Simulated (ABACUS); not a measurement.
# BPt (I4/mmm) in ABACUS: equation of state

How stiff is BPt in PBE, and what volume does it want? The cell is scaled to several volumes.

Program: ABACUS 3.10.1. These are calculated values, not measurements. Logs are shortened: lines on timing, memory, paths and dates and some standing lists are left out, and cuts for length are marked.

### Step 1. The crystal as given

Symmetry: I4/mmm, No. 139, tetragonal system. Conventional cell: a = 3.223 Å, b = 3.223 Å, c = 4.503 Å, α = 90.00°, β = 90.00°, γ = 90.00°. B (site symmetry 4/mmm) has 6 Pt at 2.25 to 2.28 Å as nearest neighbours. Pt (site symmetry 4/mmm) has 6 B at 2.25 to 2.28 Å as nearest neighbours.

The cell was built by a generator and needn't be a form met in nature.

### Step 2. Equation of state, PBE, 10.99 Å³/atom (volume scaled by 0.94)

Input file INPUT:

```
INPUT_PARAMETERS
suffix              BPt
calculation         scf
basis_type          pw
pseudo_dir          ./
symmetry            1
dft_functional      pbe
ecutwfc             84
pseudo_rcut         7
nspin               1
nbands              15
ks_solver           dav
smearing_method     fd
smearing_sigma      0.00367493
scf_thr             1e-08
scf_nmax            100
mixing_type         broyden
mixing_beta         0.7
cal_force           1
cal_stress          1
kpar                4
```

Input file STRU:

```
ATOMIC_SPECIES
B 10.8100 B.upf
Pt 195.0840 Pt.upf

LATTICE_CONSTANT
1.8897261246

LATTICE_VECTORS
-1.5784262479 1.5784262479 2.2056620610
1.5784262479 -1.5784262479 2.2056620610
1.5784262479 1.5784262479 -2.2056620610

ATOMIC_POSITIONS
Direct

B
0.0
1
0.5000000000 0.5000000000 0.0000000000 1 1 1

Pt
0.0
1
0.0000000000 0.0000000000 0.0000000000 1 1 1
```

Input file KPT:

```
K_POINTS
0
Gamma
12 12 12 0 0 0
```

Potentials or basis: PseudoDojo NC SR 0.4.1 PBE standard, plane waves.

Started as:

```console
$ OMP_NUM_THREADS=1 mpirun -np 4 abacus > log
```

running log:

```text
ABACUS v3.10.1

               Atomic-orbital Based Ab-initio Computation at UStc

 ------------------------------------------------------------------------------------

 READING GENERAL INFORMATION
                           global_out_dir = OUT.BPt/
                           global_in_card = INPUT
                               pseudo_dir = ./
                              orbital_dir =
                                    DSIZE = 4
                                    GSIZE = 1

 READING UNITCELL INFORMATION
                                    ntype = 2
                  lattice constant (Bohr) = 1.88973
              lattice constant (Angstrom) = 1

 READING ATOM TYPE 1
                               atom label = B
                      L=0, number of zeta = 1
                      L=1, number of zeta = 1
                      L=2, number of zeta = 1
             number of atom for this type = 1

 READING ATOM TYPE 2
                               atom label = Pt
                      L=0, number of zeta = 1
                      L=1, number of zeta = 1
                      L=2, number of zeta = 1
             number of atom for this type = 1

                        TOTAL ATOM NUMBER = 2
DIRECT COORDINATES
    atom                   x                   y                   z     mag                  vx                  vy                  vz
taud_B1            0.5000000000        0.5000000000        0.0000000000  0.0000        0.0000000000        0.0000000000        0.0000000000
taud_Pt1            0.0000000000        0.0000000000        0.0000000000  0.0000        0.0000000000        0.0000000000        0.0000000000

                          Volume (Bohr^3) = 148.335
                             Volume (A^3) = 21.981

 Lattice vectors: (Cartesian coordinate: in unit of a_0)
             -1.57843            +1.57843            +2.20566
             +1.57843            -1.57843            +2.20566
             +1.57843            +1.57843            -2.20566
 Reciprocal vectors: (Cartesian coordinate: in unit of 2 pi/a_0)
                   +0           +0.316771           +0.226689
            +0.316771                  +0           +0.226689
            +0.316771           +0.316771                  +0
 The esolver type has been set to : ksdft_pw

                PAO radial cut off (Bohr) = 7

 Read in pseudopotential file is B.upf
                     pseudopotential type = NC
          exchange-correlation functional = PBE
                 nonlocal core correction = 1
                        valence electrons = 3
                                     lmax = 1
                           number of zeta = 2
                     number of projectors = 4
                           L of projector = 0
                           L of projector = 0
                           L of projector = 1
                           L of projector = 1
                PAO radial cut off (Bohr) = 7

 Read in pseudopotential file is Pt.upf
                     pseudopotential type = NC
          exchange-correlation functional = PBE
                 nonlocal core correction = 1
                        valence electrons = 18
                                     lmax = 3
                           number of zeta = 4
                     number of projectors = 8
                           L of projector = 0
                           L of projector = 0
                           L of projector = 1
                           L of projector = 1
                           L of projector = 2
                           L of projector = 2
                           L of projector = 3
                           L of projector = 3
     initial pseudo atomic orbital number = 14

 SETUP THE ELECTRONS NUMBER
             electron number of element B = 3
       total electron number of element B = 3
            electron number of element Pt = 18
      total electron number of element Pt = 18
            AUTOSET number of electrons:  = 21
                           occupied bands = 11
                                   NBANDS = 15
                                   NLOCAL = 18

%%%%%%%%%%%%%%%%%%%%%%%%%%%%%%%%%%%%%%%%%%%%%%%%%%%%%%%%%%%%%%%%%%%%%%%%%%%%%%%%%%%%%%%%%%%%%%%%%%%%%%%%%%
 Warning: the number of valence electrons in pseudopotential > 10 for Pt: [Xe] 4f14 5d9 6s1
 Pseudopotentials with additional electrons can yield (more) accurate outcomes, but may be less efficient.
 If you're confident that your chosen pseudopotential is appropriate, you can safely ignore this warning.
%%%%%%%%%%%%%%%%%%%%%%%%%%%%%%%%%%%%%%%%%%%%%%%%%%%%%%%%%%%%%%%%%%%%%%%%%%%%%%%%%%%%%%%%%%%%%%%%%%%%%%%%%%

 SETUP THE PLANE WAVE BASIS
 energy cutoff for charge/potential (unit:Ry) = 336
[... 67 lines left out ...]
                             BRAVAIS TYPE = 6
                     BRAVAIS LATTICE NAME = 06. Tetrogonal I (body-centered)
                                    ibrav = 6
                       right hand lattice = 1
                        ROTATION MATRICES = 16
                               nkstot_ibz = 163
K-POINTS REDUCTION ACCORDING TO SYMMETRY
     IBZ    DIRECT_X    DIRECT_Y    DIRECT_Z  WEIGHT  ibz2bz
       1  0.00000000  0.00000000  0.00000000  0.0006       0
       2 -0.08333333  0.00000000  0.08333333  0.0046       1
       3 -0.16666667  0.00000000  0.16666667  0.0046       2
       4 -0.25000000  0.00000000  0.25000000  0.0046       3
       5 -0.33333333  0.00000000  0.33333333  0.0046       4
       6 -0.41666667  0.00000000  0.41666667  0.0046       5
[... 22 lines left out ...]
      29  0.33333333  0.25000000  0.41666667  0.0093      40
      30  0.41666667  0.25000000  0.33333333  0.0093      41
[... 133 further k points ...]

                               nkstot now = 163
[... K-POINTS DIRECT COORDINATES: 163 rows ...]

           k-point number in this process = 41
       minimum distributed K point number = 40
[... stars of the k points ...]

[... K-POINTS CARTESIAN COORDINATES: 41 rows ...]

[... K-POINTS DIRECT COORDINATES: 41 rows ...]

 SETUP PLANE WAVES FOR WAVE FUNCTIONS
     energy cutoff for wavefunc (unit:Ry) = 84
              fft grid for wave functions = [ 36, 36, 36 ]
                    number of plane waves = 2757
                         number of sticks = 293

 PARALLEL PW FOR WAVE FUNCTIONS
     PROC   COLUMNS(POT)             PW
        1            293           2757
 --------------- sum -------------------
        1            293           2757

 SETUP NONLOCAL PSEUDOPOTENTIALS IN PLANE WAVE BASIS
 B non-local projectors:
 projector 1 L=0
 projector 2 L=0
 projector 3 L=1
 projector 4 L=1
 Pt non-local projectors:
 projector 1 L=0
 projector 2 L=0
 projector 3 L=1
 projector 4 L=1
 projector 5 L=2
 projector 6 L=2
 projector 7 L=3
 projector 8 L=3
      TOTAL NUMBER OF NONLOCAL PROJECTORS = 40

 Init Non-Local PseudoPotential table :
 Init Non-Local-Pseudopotential done.

                                     npwx = 1946

 Make real space PAO into reciprocal space.
       max mesh points in Pseudopotential = 701
     dq(describe PAO in reciprocal space) = 0.01
                                    max q = 1104

 number of pseudo atomic orbitals for B is 2
WARNING: norm of atomic wavefunction # 1 of atomic type B is 0.999868, renormalized
WARNING: norm of atomic wavefunction # 2 of atomic type B is 0.997328, renormalized

 number of pseudo atomic orbitals for Pt is 4
WARNING: norm of atomic wavefunction # 3 of atomic type Pt is 0.999881, renormalized
WARNING: norm of atomic wavefunction # 4 of atomic type Pt is 0.997439, renormalized

 -------------------------------------------
 SELF-CONSISTENT
 -------------------------------------------
                                 init_chg = atomic

 PW ALGORITHM --------------- ION=   1  ELEC=   1--------------------------------

 Density error is 0.382309890005
                          Error Threshold = 0.01
----------------------------------------------------------
     Energy           Rydberg                 eV
----------------------------------------------------------
 E_KohnSham     -266.8320894672      -3630.4368259994
 E_Harris       -273.3589616307      -3719.2394775410
 E_Fermi        1.5291583218         20.8052663206
----------------------------------------------------------
[... 63 lines left out ...]
 Density error is 6.48295831076e-09
                          Error Threshold = 6.79661127436e-10
----------------------------------------------------------
     Energy           Rydberg                 eV
----------------------------------------------------------
 E_KohnSham     -267.0178034801      -3632.9635947738
 E_KS(sigma->0) -267.0175165486      -3632.9596908707
 E_Harris       -267.0174069732      -3632.9582000206
 E_band         -11.9883026154       -163.1092249184
 E_one_elec     -67.6431372313       -920.3320969419
 E_Hartree      46.3452169084        630.5590249997
 E_xc           -50.0252639958       -680.6286342965
 E_Ewald        -195.6940452984      -2662.5540807290
 E_entropy(-TS) -0.0005738630        -0.0078078061
 E_descf        0.0000000000         0.0000000000
 E_exx          0.0000000000         0.0000000000
 E_Fermi        1.4850160027         20.2046792584
----------------------------------------------------------

 charge density convergence is achieved
 final etot is -3632.9635948 eV
 EFERMI = 20.204679258 eV

 STATE ENERGY(eV) AND OCCUPATIONS    NSPIN == 1
 1/41 kpoint (Cartesian) = 0.0000 0.0000 0.0000 (1909 pws)
       1       -79.2098     0.00115741
       2       -33.3536     0.00115741
       3       -33.3338     0.00115741
       4       -33.3338     0.00115741
       5        6.95201     0.00115741
       6        15.5582     0.00115741
       7        15.5582     0.00115741
       8        15.6730     0.00115741
       9        16.2737     0.00115741
      10        16.3202     0.00115741
      11        22.2512    1.94101e-21
      12        22.2589    1.66373e-21
      13        22.2589    1.66373e-21
      14        31.8437        0.00000
      15        32.1742        0.00000
[... 71 lines left out ...]
       2       -33.4555     0.00925926
       3       -33.3603     0.00925926
       4       -33.3509     0.00925926
       5        10.5448     0.00925926
       6        13.1044     0.00925926
       7        13.8525     0.00925926
       8        13.8564     0.00925926
       9        17.5177     0.00925926
      10        17.5530     0.00925926
      11        19.7823     0.00925728
      12        27.4954    4.36805e-66
      13        27.6622    1.55457e-67
      14        27.9466    5.26317e-70
      15        31.8412        0.00000

[... levels at 35 further k points ...]

------------------------------------------------------------------------------------------
 TOTAL-FORCE (eV/Angstrom)
------------------------------------------------------------------------------------------
                        B1         0.0000000000         0.0000000000         0.0000000000
                       Pt1         0.0000000000         0.0000000000         0.0000000000
------------------------------------------------------------------------------------------

----------------------------------------------------------------
 TOTAL-STRESS (KBAR)
----------------------------------------------------------------
       143.4149216267        -0.0000000000         0.0000000000
        -0.0000000000       143.4149216267        -0.0000000000
        -0.0000000000        -0.0000000000       182.1968462349
----------------------------------------------------------------
 TOTAL-PRESSURE: 156.342230 KBAR

 --------------------------------------------
 !FINAL_ETOT_IS -3632.9635947737510833 eV
 --------------------------------------------
```

Run time: 11 s. Hardware: 4 MPI ranks of AMD EPYC 9R45 (Zen 5), shared host; peak memory 0.36 GiB.

Results:

* Free energy: -3632.9636 eV
* Pressure: 15.6 GPa
* Band gap on the k mesh: none (metal or under the smearing width)

### Step 3. Equation of state, PBE, 11.22 Å³/atom (volume scaled by 0.96)

INPUT is that of step 2.

STRU, as its differences from that of step 2:

```diff
@@ -8,5 +8,5 @@
 LATTICE_VECTORS
--1.5784262479 1.5784262479 2.2056620610
-1.5784262479 -1.5784262479 2.2056620610
-1.5784262479 1.5784262479 -2.2056620610
+-1.5895422919 1.5895422919 2.2211954042
+1.5895422919 -1.5895422919 2.2211954042
+1.5895422919 1.5895422919 -2.2211954042
```

KPT is that of step 2.

Potentials or basis: PseudoDojo NC SR 0.4.1 PBE standard, plane waves.

Started as:

```console
$ OMP_NUM_THREADS=1 mpirun -np 4 abacus > log
```

running log:

```text
ABACUS v3.10.1

               Atomic-orbital Based Ab-initio Computation at UStc

 ------------------------------------------------------------------------------------

 READING GENERAL INFORMATION
                           global_out_dir = OUT.BPt/
                           global_in_card = INPUT
                               pseudo_dir = ./
                              orbital_dir =
                                    DSIZE = 4
                                    GSIZE = 1

 READING UNITCELL INFORMATION
                                    ntype = 2
                  lattice constant (Bohr) = 1.88973
              lattice constant (Angstrom) = 1

 READING ATOM TYPE 1
[... 441 lines left out ...]
       4       -33.8184     0.00925926
       5        10.1939     0.00925926
       6        12.6930     0.00925926
       7        13.4767     0.00925926
       8        13.4792     0.00925926
       9        17.0330     0.00925926
      10        17.0668     0.00925926
      11        19.2239     0.00925749
      12        26.8143    5.68850e-65
      13        26.9771    2.19403e-66
      14        27.3870    6.03445e-70
      15        31.2006        0.00000

[... levels at 35 further k points ...]

------------------------------------------------------------------------------------------
 TOTAL-FORCE (eV/Angstrom)
------------------------------------------------------------------------------------------
                        B1         0.0000000000         0.0000000000         0.0000000000
                       Pt1         0.0000000000         0.0000000000         0.0000000000
------------------------------------------------------------------------------------------

----------------------------------------------------------------
 TOTAL-STRESS (KBAR)
----------------------------------------------------------------
        82.7913216366        -0.0000000000        -0.0000000000
        -0.0000000000        82.7913216366         0.0000000000
         0.0000000000         0.0000000000       116.5955589377
----------------------------------------------------------------
 TOTAL-PRESSURE: 94.059401 KBAR

 --------------------------------------------
 !FINAL_ETOT_IS -3633.0000690569013386 eV
 --------------------------------------------
```

It took 11 s on 4 MPI ranks of AMD EPYC 9R45 (Zen 5), shared host; peak memory 0.36 GiB.

What came out:

```yaml
Free_energy: -3633.0001 eV
Pressure: 9.4 GPa
Band_gap_on_the_k_mesh: none (metal or under the smearing width)
```

### Step 4. Equation of state, PBE, 11.46 Å³/atom (volume scaled by 0.98)

INPUT is that of step 3.

STRU, as its differences from that of step 3:

```diff
@@ -8,5 +8,5 @@
 LATTICE_VECTORS
--1.5895422919 1.5895422919 2.2211954042
-1.5895422919 -1.5895422919 2.2211954042
-1.5895422919 1.5895422919 -2.2211954042
+-1.6005049990 1.6005049990 2.2365144773
+1.6005049990 -1.6005049990 2.2365144773
+1.6005049990 1.6005049990 -2.2365144773
```

KPT is that of step 3.

Started as:

```console
$ OMP_NUM_THREADS=1 mpirun -np 4 abacus > log
```

It took 11 s on 4 MPI ranks of AMD EPYC 9R45 (Zen 5), shared host; peak memory 0.36 GiB.

The run converged. Its results:

```yaml
Free_energy: -3633.0194 eV
Pressure: 3.8 GPa
Band_gap_on_the_k_mesh: none (metal or under the smearing width)
```

### Step 5. Equation of state, PBE, 11.69 Å³/atom

INPUT is that of step 4.

STRU, as its differences from that of step 4:

```diff
@@ -8,5 +8,5 @@
 LATTICE_VECTORS
--1.6005049990 1.6005049990 2.2365144773
-1.6005049990 -1.6005049990 2.2365144773
-1.6005049990 1.6005049990 -2.2365144773
+-1.6113195500 1.6113195500 2.2516265200
+1.6113195500 -1.6113195500 2.2516265200
+1.6113195500 1.6113195500 -2.2516265200
```

KPT is that of step 4.

Started as:

```console
$ OMP_NUM_THREADS=1 mpirun -np 4 abacus > log
```

Run time: 12 s. Hardware: 4 MPI ranks of AMD EPYC 9R45 (Zen 5), shared host; peak memory 0.4 GiB.

Results (log left out):

| Quantity | Value |
| --- | --- |
| Free energy | -3633.0233 eV |
| Pressure | -1.1 GPa |
| Band gap on the k mesh | none (metal or under the smearing width) |

### Step 6. Equation of state, PBE, 11.93 Å³/atom (volume scaled by 1.02)

INPUT is that of step 5.

STRU, as its differences from that of step 5:

```diff
@@ -8,5 +8,5 @@
 LATTICE_VECTORS
--1.6113195500 1.6113195500 2.2516265200
-1.6113195500 -1.6113195500 2.2516265200
-1.6113195500 1.6113195500 -2.2516265200
+-1.6219908514 1.6219908514 2.2665383885
+1.6219908514 -1.6219908514 2.2665383885
+1.6219908514 1.6219908514 -2.2665383885
```

KPT is that of step 5.

Potentials or basis: PseudoDojo NC SR 0.4.1 PBE standard, plane waves.

Started as:

```console
$ OMP_NUM_THREADS=1 mpirun -np 4 abacus > log
```

Wall time 13 s (4 MPI ranks of AMD EPYC 9R45 (Zen 5), shared host); peak memory 0.4 GiB.

Results (log left out):

| Property | Result |
| --- | --- |
| Free energy | -3633.0137 eV |
| Pressure | -5.5 GPa |
| Band gap on the k mesh | none (metal or under the smearing width) |

### Step 7. Equation of state, PBE, 12.16 Å³/atom (volume scaled by 1.04)

INPUT is that of step 6.

STRU, as its differences from that of step 6:

```diff
@@ -8,5 +8,5 @@
 LATTICE_VECTORS
--1.6219908514 1.6219908514 2.2665383885
-1.6219908514 -1.6219908514 2.2665383885
-1.6219908514 1.6219908514 -2.2665383885
+-1.6325235546 1.6325235546 2.2812565826
+1.6325235546 -1.6325235546 2.2812565826
+1.6325235546 1.6325235546 -2.2812565826
```

KPT is that of step 6.

Started as:

```console
$ OMP_NUM_THREADS=1 mpirun -np 4 abacus > log
```

It took 13 s on 4 MPI ranks of AMD EPYC 9R45 (Zen 5), shared host; peak memory 0.4 GiB.

It converged, with:

```
Free energy            : -3632.9918 eV
Pressure               : -9.4 GPa
Band gap on the k mesh : none (metal or under the smearing width)
```

### Step 8. Equation of state, PBE, 12.39 Å³/atom (volume scaled by 1.06)

INPUT is that of step 7.

STRU, as its differences from that of step 7:

```diff
@@ -8,5 +8,5 @@
 LATTICE_VECTORS
--1.6325235546 1.6325235546 2.2812565826
-1.6325235546 -1.6325235546 2.2812565826
-1.6325235546 1.6325235546 -2.2812565826
+-1.6429220742 1.6429220742 2.2957872711
+1.6429220742 -1.6429220742 2.2957872711
+1.6429220742 1.6429220742 -2.2957872711
```

KPT is that of step 7.

Started as:

```console
$ OMP_NUM_THREADS=1 mpirun -np 4 abacus > log
```

Wall time 15 s (4 MPI ranks of AMD EPYC 9R45 (Zen 5), shared host); peak memory 0.4 GiB.

It converged, with:

| Property | Result |
| --- | --- |
| Free energy | -3632.9591 eV |
| Pressure | -12.9 GPa |
| Band gap on the k mesh | none (metal or under the smearing width) |

### Step 9. Equation of state, PBE

Potentials or basis: PseudoDojo NC SR 0.4.1 PBE standard, plane waves.

No new run: the results of the series are fitted here.

Results:

| Quantity | Value |
| --- | --- |
| Equilibrium volume | 11.64 Å³/atom |
| Bulk modulus at fixed shape and positions | 239 GPa |
| Pressure derivative of the bulk modulus | 4.7 |

Energy against volume, from the lowest point:
```csv
volume (Å³/atom),energy (meV/atom)
10.991,29.88
11.224,11.64
11.458,1.99
11.692,0.00
11.926,4.85
12.160,15.78
12.394,32.13
```

Caveat: the cell was scaled at fixed shape and fractional positions, which overstates the stiffness of a crystal with free parameters, most of all of layers and chains. Spin-orbit coupling is left out, which matters for the levels of Pt.
